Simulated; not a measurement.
## Energy ranking of MgCd₃Se₄ structures

All numbers below come from DFT PBE, scalar-relativistic, plane waves, PAW. All cells share a 420 eV cutoff and Γ-centred k meshes spaced at most about 0.3 Å⁻¹ (about 0.25 or finer for metals, 2π included). No spin polarisation.

The zero of energy is the elements' standard structures at the same level; no fitted shifts are applied.

These are static total energies at zero pressure. Larger cells and other orderings weren't all tried, so the list isn't exhaustive. For metals, differences of a few meV/atom aren't resolved. Kohn–Sham gaps at this level usually fall short of measured ones. The zero gap of P4/mmm, I4/mmm, Cmmm, Pm-3m may come from the functional, which often closes small gaps. The reference form of Se is held partly by dispersion forces, which this level lacks.

Invented guesses were relaxed alike, and ends that match in structure were merged. ΔE counts from the first row. Coordination counts Se atoms around Cd and Mg (those within 1.25 times the shortest such distance or 1.15 times the sum of covalent radii, 1.27 where that leaves under three). The ends were matched against large subsets of the Crystallography Open Database and the Materials Project, so a missing match doesn't prove that a structure is unreported.

| # | reached from | type and space group | atoms | Å³/atom | coordination | ΔE (meV/atom) | gap on mesh (eV) | in databases | checks |
| --- | --- | --- | --- | --- | --- | --- | --- | --- | --- |
| 1 | a cell proposed by chemical analogy | I-42m (No. 121) | 8 | 29.0 | Mg 4, Cd 4 | 0 | 0.99 | no match | - |
| 2 | a cell proposed by chemical analogy | Pmn2_1 (No. 31) | 16 | 29.0 | Mg 4, Cd 4 | 0 | 1.04 | no match | - |
| 3 | a cell proposed by chemical analogy | P6_3mc (No. 186) | 16 | 29.0 | Mg 4, Cd 4 | 0 | 1.03 | no match | - |
| 4 | Mg and Cd ordered on zinc blende sites | P-4m2 (No. 115) | 8 | 29.0 | Mg 4, Cd 4 | 0 | 0.92 | no match | phonons real on a 2×2×1 q mesh, imaginary between its points (to 15i cm⁻¹, which can come from the interpolation) |
| 5 | Mg and Cd ordered on zinc blende sites | P-43m (No. 215) | 8 | 29.0 | Mg 4, Cd 4 | 0 | 0.99 | no match | no imaginary mode at Γ (other wave vectors untested) |
| 6 | Zn3CdO4 type (P3m1) | P3m1 (No. 156) | 8 | 29.0 | Mg 4, Cd 4 | 1 | 0.87 | no match | - |
| 7 | Mg and Cd ordered on rock salt sites | P4/mmm (No. 123) | 8 | 23.0 | Mg 6, Cd 6 | 124 | 0.00 | no match | - |
| 8 | Mg and Cd ordered on rock salt sites | I4/mmm (No. 139) | 8 | 23.0 | Mg 6, Cd 6 | 124 | 0.00 | no match | - |
| 9 | Mg and Cd ordered on rock salt sites | Cmmm (No. 65) | 8 | 23.0 | Mg 6, Cd 6 | 125 | 0.00 | no match | - |
| 10 | Mg and Cd ordered on rock salt sites | Pm-3m (No. 221) | 8 | 23.1 | Mg 6, Cd 6 | 125 | 0.00 | no match | - |

The first two are tied within the noise. The first: Space group I-42m (No. 121), tetragonal, a = 6.145 Å, c = 12.286 Å. Mg is surrounded by 4 Se at 2.60 Å; around Cd on a site of symmetry -4 lie 4 Se at 2.68 Å; Cd on a site of symmetry -42m has 4 Se at 2.68 Å; Se is surrounded by 1 Mg at 2.60 Å and 3 Cd at 2.68 Å. Its energy over the elements is −0.786 eV/atom. It lies below the elements, which doesn't yet make it stable against other compounds or structures. An observed structure of this formula, if there is one, may be missing.

```cif
data_structure
_symmetry_space_group_name_H-M 'I-42m'
_symmetry_Int_Tables_number 121
_cell_length_a 6.1447
_cell_length_b 6.1447
_cell_length_c 12.2855
_cell_angle_alpha 90.000
_cell_angle_beta 90.000
_cell_angle_gamma 90.000
_cell_volume 463.87
loop_
_atom_site_label
_atom_site_type_symbol
_atom_site_symmetry_multiplicity
_atom_site_Wyckoff_symbol
_atom_site_fract_x
_atom_site_fract_y
_atom_site_fract_z
_atom_site_occupancy
Mg1 Mg 2 a 0.00000 0.00000 0.00000 1
Cd1 Cd 4 d 0.50000 0.00000 0.25000 1
Cd2 Cd 2 b 0.50000 0.50000 0.00000 1
Se1 Se 8 i 0.24415 0.75585 0.12232 1
```

The second: Space group Pmn2_1 (No. 31), orthorhombic, a = 8.697 Å, b = 7.527 Å, c = 7.090 Å. Around Mg lie 4 Se at 2.60 Å; Cd on a site of symmetry 1 has 4 Se at 2.68–2.69 Å; Cd on a site of symmetry m is surrounded by 4 Se at 2.68–2.69 Å; Se on a site of symmetry 1 has 1 Mg at 2.60 Å and 3 Cd at 2.68–2.69 Å; 2 more sites not described. Counting Se atoms around Cd and Mg, the first and the second both have Mg 4, Cd 4. Shaken at random and relaxed again, row 5 came back. Cells without such a test can be saddle points.
